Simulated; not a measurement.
Input and command of a calculation (plane waves; scalar-relativistic PAW potentials unless the input names others):

```yaml
crystal:
  lattice:
    - [6.860509316, 0.0, 0.0]
    - [0.0, 6.860509316, 0.0]
    - [0.0, 0.0, 6.860509316]
  atoms:
    - { symbol: Bi, position: [0.25, 0.25, 0.25] }
    - { symbol: Bi, position: [0.25, 0.75, 0.75] }
    - { symbol: Bi, position: [0.75, 0.75, 0.25] }
    - { symbol: Bi, position: [0.75, 0.25, 0.75] }
    - { symbol: As, position: [0.0, 0.5, 0.5] }
    - { symbol: As, position: [0.0, 0.5, 0.0] }
    - { symbol: As, position: [0.5, 0.0, 0.5] }
    - { symbol: As, position: [0.0, 0.0, 0.5] }
    - { symbol: As, position: [0.5, 0.0, 0.0] }
    - { symbol: As, position: [0.5, 0.5, 0.0] }
basis:
  ecutwfc: 420
kpoints:
  mp_grid: { grid: [6, 6, 6] }
hamiltonian:
  xc: pbe
scf:
  occupations: { method: fixed }
  max_iter: 75
output:
  forces: true
  eigenvalues: true
  stress: true
```

```bash
dft run input.yaml --threads 1 --pin off --max-ram 2560MiB --backend cpu --events-out ev --progress --plain --runs-dir out
```

Abridged log:
```
Pseudopotentials: kind: paw
Pseudopotential: Bi, paw, valence charge 15, recommended cutoff 420 eV (normal)
Pseudopotential: As, paw, valence charge 15, recommended cutoff 420 eV (normal)
Functional definition: PBE
Crystal: 10 atoms, lattice volume = 322.901 Å³
Basis set: ecut = 420 eV, 6355 PW (Γ), exchange–correlation on 96×96×96 points (8 copies of the dense FFT grid, shifted against one another)
Bands: 90, of which v1, the nominal top of the filled ones, is band 75 counted from 1 (74 counted from 0)
Symmetry: 48 space group operations
Space group: Pn-3m (ITA 224), of the structure as read, at distance tolerance 6.9e-5 Å
k-points: 20 of 216
Initial density: superposition of atomic densities (neutral atoms: chi_scale 0, normalization atom), corrected by the library's trained network
Initial wavefunctions: pseudopotential atomic-orbital guess
Functional: x = pbe(κ = 0.804, μ = 0.21951497), c = pbe(β = 0.06672455)
SCF iter   1: F=—  HF=-78718.429134 eV  |F-HF|=—  |Δ(HF+E_count)|=         —  Δρ=3.98e-3  dr2=9.65e-2  ethr=1.77e-3  ⟨swp⟩=4.9  Hψ=5570  notcnv=0  defer=242
SCF iter   2: F=—  HF=-78718.404778 eV  |F-HF|=—  |Δ(HF+E_count)|=   2.44e-2  Δρ=2.08e-3  dr2=2.50e-2  ethr=6.43e-5  ⟨swp⟩=2.0  Hψ=2129  notcnv=0  defer=256
SCF iter   3: F=—  HF=-78718.398652 eV  |F-HF|=—  |Δ(HF+E_count)|=   6.13e-3  Δρ=3.81e-4  dr2=1.33e-3  ethr=1.66e-5  ⟨swp⟩=2.0  Hψ=3163  notcnv=0  defer=254
SCF iter   4: F=—  HF=-78718.397712 eV  |F-HF|=—  |Δ(HF+E_count)|=   9.40e-4  Δρ=1.95e-4  dr2=2.06e-4  ethr=8.89e-7  ⟨swp⟩=2.0  Hψ=3158  notcnv=0  defer=254
SCF iter   5: F=—  HF=-78718.397748 eV  |F-HF|=—  |Δ(HF+E_count)|=   3.63e-5  Δρ=7.47e-5  dr2=3.24e-5  ethr=1.38e-7  ⟨swp⟩=2.0  Hψ=2127  notcnv=0  defer=183
SCF iter   6: F=—  HF=-78718.397741 eV  |F-HF|=—  |Δ(HF+E_count)|=   7.51e-6  Δρ=2.69e-5  dr2=4.77e-6  ethr=2.16e-8  ⟨swp⟩=3.0  Hψ=3134  notcnv=0  defer=183
SCF iter   7: F=—  HF=-78718.397745 eV  |F-HF|=—  |Δ(HF+E_count)|=   4.07e-6  Δρ=1.08e-5  dr2=5.82e-7  ethr=3.18e-9  ⟨swp⟩=2.0  Hψ=2367  notcnv=0  defer=183
SCF iter   8: F=-78718.397746 eV  HF=-78718.397746 eV  |F-HF|=4.18e-8  |Δ(HF+E_count)|=   1.62e-6  Δρ=2.12e-6  dr2=1.46e-8  ethr=6.67e-11  ⟨swp⟩=11.7  Hψ=9237  notcnv=0
SCF 1 converged in 8 iterations: F = -78718.397746 eV  dr2 = 1.46e-8
SCF converged after 8 iterations
Free energy (F): -78718.397746 eV
Harris-Foulkes:  -78718.397746 eV  (|F-HF|=4.18e-8)
Internal energy: -78718.397746 eV  (E = F + TS)
E sigma→0 (E₀):  -78718.397746 eV
Fermi energy:    8.169753 eV
--- Forces (eV/Å), atoms counted from 1 ---
  atom   1  Bi     0.00000000     0.00000000     0.00000000
  atom   2  Bi     0.00000000     0.00000000     0.00000000
  atom   3  Bi     0.00000000     0.00000000     0.00000000
  atom   4  Bi     0.00000000     0.00000000     0.00000000
  atom   5  As     0.00000000     0.00000000     0.00000000
  atom   6  As     0.00000000     0.00000000     0.00000000
  atom   7  As     0.00000000     0.00000000     0.00000000
  atom   8  As     0.00000000     0.00000000     0.00000000
  atom   9  As     0.00000000     0.00000000     0.00000000
  atom  10  As     0.00000000     0.00000000     0.00000000
--- Stress (GPa, compression-positive) ---
        0.035909       0.000000       0.000000
        0.000000       0.035909       0.000000
        0.000000       0.000000       0.035909
  P = ⅓ Tr σ = 0.0359 GPa (0.359 kbar)
```

Problem. What is wrong with this input?

Solution. The fault is fixed occupations on a metal: they fill the same number of bands at every k-point, while the true filling differs from point to point (scf.occupations: {"method": "gaussian", "width": 0.1} → {"method": "fixed"}, the first being the value of the sound run). Setting it back cures it. The log, from which this was withheld above, says: «WARN: a fill by count may have filled part of one level: at k-index 2 the highest filled band, 7.972168 eV, and the lowest empty band, 7.972168 eV, stand 0.000e0 eV apart, within the solve's uncertainty, 3.162e-4 eV. If they are one level, whatever splits it, however little, can move the result. A smearing (`scf.occupations.method` with a `width`) well over the split that the run's distortions make …» The run converged all the same, with an energy at zero smearing 9.82 meV/atom above the reference's, pressure 0.04 GPa, largest force 0.000 eV/Å, no gap on the mesh, so convergence alone doesn't show that an input is right. A reference run on usual settings, whose relaxation ended at this geometry, converged, and the end of its own relaxation has pressure 0.00 GPa, largest force 0.000 eV/Å, no gap on the mesh.

It took 55 s on 1 thread of Intel(R) Xeon(R) Platinum 8259CL CPU @ 2.50GHz (Skylake/Cascade Lake) (shared host), peak memory 0.8 GiB.